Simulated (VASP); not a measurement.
Here is a VASP 6.6.1 calculation.

INCAR

```
  PREC = Accurate
  ENCUT = 520
  EDIFF = 1E-7
  ISMEAR = 0
  SIGMA = 0.03
  LREAL = F
  LASPH = T
  NELM = 100
  ALGO = Normal
  ISIF = 2
  LWAVE = F
  LCHARG = T
  LDIPOL = T
  IDIPOL = 3
  DIPOL = 0.5 0.5 0.500
  GGA = PE
  LVHAR = T
  LVACPOTAV = T
  KPAR = 8
```

File KPOINTS:

```
regular mesh
0
Gamma
  12 12 1
```

POSCAR

```
CaO                                     
1.0
    3.4209260200      0.0000000000      0.0000000000
    0.0000000000      3.4209260200      0.0000000000
    0.0000000000      0.0000000000     26.0948000000
  Ca              O             
     6     6
Direct
     0.0000000000000000    0.0000000000000000    0.2693111108659418
     0.5000000000000000    0.5000000000000000    0.3607038647272950
     0.0000000000000000    0.0000000000000000    0.4535636887979745
     0.5000000000000000    0.5000000000000000    0.5464363112020255
     0.0000000000000000    0.0000000000000000    0.6392961352727052
     0.5000000000000000    0.5000000000000000    0.7306888891340582
     0.5000000000000000    0.5000000000000000    0.2699753150080577
     0.0000000000000000    0.0000000000000000    0.3603212620732784
     0.5000000000000000    0.5000000000000000    0.4537358502071188
     0.0000000000000000    0.0000000000000000    0.5462641497928812
     0.5000000000000000    0.5000000000000000    0.6396787379267218
     0.0000000000000000    0.0000000000000000    0.7300246849919422
```

Potentials or basis: VASP PAW PBE potentials, release 64 (Ca_sv, O).

Command:

```sh
$ cat potpaw_PBE.64/Ca_sv/POTCAR potpaw_PBE.64/O/POTCAR > POTCAR
$ mpirun -np 8 vasp_std > vasp.out
```

Problem. Estimate the ionisation potential of the upper face.

Solution. 4.06 eV.

Problem. Estimate the band gap on the k mesh.

Solution. 2.94 eV, direct.

Forces on the atoms (eV/Å):
```
Ca   0.000  0.000  0.002
Ca   0.000  0.000 -0.009
Ca   0.000  0.000  0.004
Ca   0.000  0.000 -0.004
Ca   0.000  0.000  0.009
Ca   0.000  0.000 -0.002
O    0.000  0.000  0.001
O    0.000  0.000  0.005
O    0.000  0.000  0.001
O    0.000  0.000 -0.001
O    0.000  0.000 -0.005
O    0.000  0.000 -0.001
```

PBE gaps usually lie below the measured ones, often by a third to a half.

Time and hardware: the VASP run behind this took 2.3 min of wall time on 8 MPI ranks of Intel Xeon 6975P-C (Granite Rapids). The host was shared with other jobs, which can slow a run.
